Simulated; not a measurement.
# Be started on a Ga site in wurtzite GaN, 96 atoms, charge −1

All numbers come from an electronic-structure code (PAW, plane waves, no spin–orbit coupling) at the single k point (¼, ¼, ¼) without its symmetry partners. The atoms were relaxed with PBEsol in a fixed cell; other functionals are single points on those atoms unless said otherwise. The valence top and gap of the host come from its small cell on a dense mesh, with the band extrema sought between the mesh points, lined up by the mean potential, PBEsol gap 1.87 eV, HSE06 (atoms relaxed with HSE06) gap 3.19 eV. The charge correction uses an assumed dielectric constant of 9.5.

Cell: a = 9.548 Å, b = 11.025 Å, c = 10.371 Å, α = 90.00°, β = 90.00°, γ = 90.00°.

Nearest atoms after relaxation, from the placed atom (for vacancies from the middle of the vacant sites): N at 1.82 Å, N at 1.82 Å, N at 1.82 Å, N at 1.83 Å, Ga at 3.11 Å, Ga at 3.11 Å, Ga at 3.11 Å, Ga at 3.12 Å.

Chemical potentials μ are those of reference phases of the elements at zero temperature by the same functional (the usual solids, diamond for C, grey Sn, and the molecules H2, N2, O2, F2, Cl2, Br2 and S8).

| functional | E(defect) − E(host) − Σ nμ + q·E_VBM (eV) | monopole (eV) | alignment (eV) | formation energy at E_F = VBM (eV) | moment (μB) | wall time, shared host |
| --- | --- | --- | --- | --- | --- | --- |
| PBEsol | 0.89 | 0.21 | 0.07 | 1.17 | 0 (no spin) | 8.6 s on NVIDIA GB300 (relaxation) |

(1) Estimate the formation energy and moment that HSE06 (atoms relaxed with HSE06) gives on these atoms.

HSE06 (atoms relaxed with HSE06) one-electron levels near the gap (the ten most localised at most), from the host's valence top, not corrected for the charge's images:

```
level (eV)  spin  filling  atoms sharing it  element of the atom with most weight
     -0.27  both     2.00              54.4                                spread
     -0.17  both     2.00              54.9                                spread
```

All elements are taken at their own reference at once; growth conditions shift these energies, within the limits that competing phases set.

One k point and a cell of this size can leave errors of several tenths of an eV in such numbers.

Results:

(1) 1.99 eV at E_F = VBM (1.70 eV before the monopole term 0.21 eV and the alignment 0.08 eV), moment 0 (no spin).
